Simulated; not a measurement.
Theory: DFT PBE, scalar-relativistic, plane waves, PAW. Several structures of Ga2Te2O were relaxed, and the powder pattern of one of them was computed from 10° to 70° in 2θ (λ = 1.5406 Å; lines under 1 % are left out).

Cu Kα1 powder pattern (kinematic, no thermal factors).
2θ (°) (relative intensity): 10.52 (100), 19.39 (2), 21.14 (4), 22.11 (10), 28.84 (44), 31.94 (4), 33.93 (39), 35.62 (32), 37.64 (9), 40.32 (4), 40.87 (2), 43.04 (6), 45.11 (13), 47.28 (8), 51.57 (4), 54.13 (2), 54.59 (2), 55.90 (16), 57.62 (12), 60.71 (7), 61.81 (6), 63.17 (4), 65.84 (8)

Question: Which structure gives it?
A.

```cif
data_structure
_symmetry_space_group_name_H-M 'Imm2'
_symmetry_Int_Tables_number 44
_cell_length_a 4.2080
_cell_length_b 11.5547
_cell_length_c 5.9643
_cell_angle_alpha 90.000
_cell_angle_beta 90.000
_cell_angle_gamma 90.000
_cell_volume 290.00
loop_
_atom_site_label
_atom_site_type_symbol
_atom_site_symmetry_multiplicity
_atom_site_Wyckoff_symbol
_atom_site_fract_x
_atom_site_fract_y
_atom_site_fract_z
_atom_site_occupancy
Ga1 Ga 4 d 0.00000 0.35908 0.02658 1
Te1 Te 4 d 0.00000 0.15749 0.24223 1
O1 O 2 b 0.50000 0.00000 0.66238 1
```

B.

```cif
data_structure
_symmetry_space_group_name_H-M 'P-3m1'
_symmetry_Int_Tables_number 164
_cell_length_a 4.1150
_cell_length_b 4.1150
_cell_length_c 7.3264
_cell_angle_alpha 90.000
_cell_angle_beta 90.000
_cell_angle_gamma 120.000
_cell_volume 107.44
loop_
_atom_site_label
_atom_site_type_symbol
_atom_site_symmetry_multiplicity
_atom_site_Wyckoff_symbol
_atom_site_fract_x
_atom_site_fract_y
_atom_site_fract_z
_atom_site_occupancy
Ga1 Ga 2 d 0.66667 0.33333 0.37996 1
Te1 Te 2 d 0.66667 0.33333 0.80034 1
O1 O 1 a 0.00000 0.00000 0.00000 1
```

C.

```cif
data_structure
_symmetry_space_group_name_H-M 'P6/mmm'
_symmetry_Int_Tables_number 191
_cell_length_a 5.2803
_cell_length_b 5.2803
_cell_length_c 8.3994
_cell_angle_alpha 90.000
_cell_angle_beta 90.000
_cell_angle_gamma 120.000
_cell_volume 202.81
loop_
_atom_site_label
_atom_site_type_symbol
_atom_site_symmetry_multiplicity
_atom_site_Wyckoff_symbol
_atom_site_fract_x
_atom_site_fract_y
_atom_site_fract_z
_atom_site_occupancy
Ga1 Ga 2 e 0.00000 0.00000 0.27056 1
Te1 Te 2 d 0.33333 0.66667 0.50000 1
O1 O 1 b 0.00000 0.00000 0.50000 1
```

Answer: C. Its strongest line, at 2θ = 10.52°, has d = λ/(2 sin θ) = 8.399 Å and is the (0 0 1) reflection of the conventional P6/mmm cell with a = 5.280 Å, c = 8.399 Å. The others have their strongest lines at 25.9° (A); 35.1° (B).

The cells needn't be stable.
